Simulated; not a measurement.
**Calculated with an electronic-structure code: FeSb, single run**

Input:

```yaml
crystal:
  lattice:
    - [2.75989726, 2.75989726, 0.0]
    - [-2.75989726, 2.75989726, 0.0]
    - [0.0, 0.0, 5.51979452]
  atoms:
    - { symbol: Fe, position: [0.0, 0.0, 0.0], spin: 3.1 }
    - { symbol: Fe, position: [0.5, 0.5, 0.5], spin: -3.1 }
    - { symbol: Sb, position: [0.0, 0.0, 0.5] }
    - { symbol: Sb, position: [0.5, 0.5, 0.0] }
kpoints:
  mp_grid: { grid: [5, 5, 3], shift: [0, 0, 0] }
magnetization:
  spin_polarized: true
  spin_orbit: true
scf:
  occupations: { method: fermi_dirac }
  max_iter: 100
hamiltonian:
  pseudopotentials: { kind: nc }
  xc: pbe
  hubbard:
    projectors: all-electron-ortho-atomic
    sites: [{ species: Fe, l: d, u_eff: 4.64 }]
basis:
  ecutwfc: 420
output:
  forces: true
  stress: true
  eigenvalues: true
```

Run with:

```bash
dft run input.yaml --threads 1 --pin off --max-ram 2560MiB --backend cpu --events-out ev --progress --plain --runs-dir out
```

Origin of the cell: a known structure type with other elements, at an estimated volume, so it need not be a known compound.

Output:

```
Error: 2 input errors — fix all and re-run
  1. inconsistent input (magnetization.spin_orbit, magnetization.noncollinear): true requires noncollinear: true — spin–orbit coupling acts on 2-spinor wavefunctions; set both flags
  2. inconsistent input (magnetization.spin_orbit, hamiltonian.pseudopotentials.kind): true requires a fully-relativistic hamiltonian.pseudopotentials.kind (nc_fr or paw_fr), or kind: all_electron without datasets and paw, which then solves Dirac's equation on LAPW. paw_fr resolves this project's PAW files (source: dft) by j as it reads them
```

Task: What went wrong?

Result: It holds spin-orbit coupling on scalar files: `magnetization` typed as { spin_polarized: true, spin_orbit: true }; `hamiltonian.pseudopotentials` typed as { kind: nc }. The input was rejected before any iteration.

Timing: the run behind this (4 atoms in its input) lasted 0.02 s of wall time on one thread of Arm Neoverse V1. The host was shared, so the time is rough. The program was a development build.
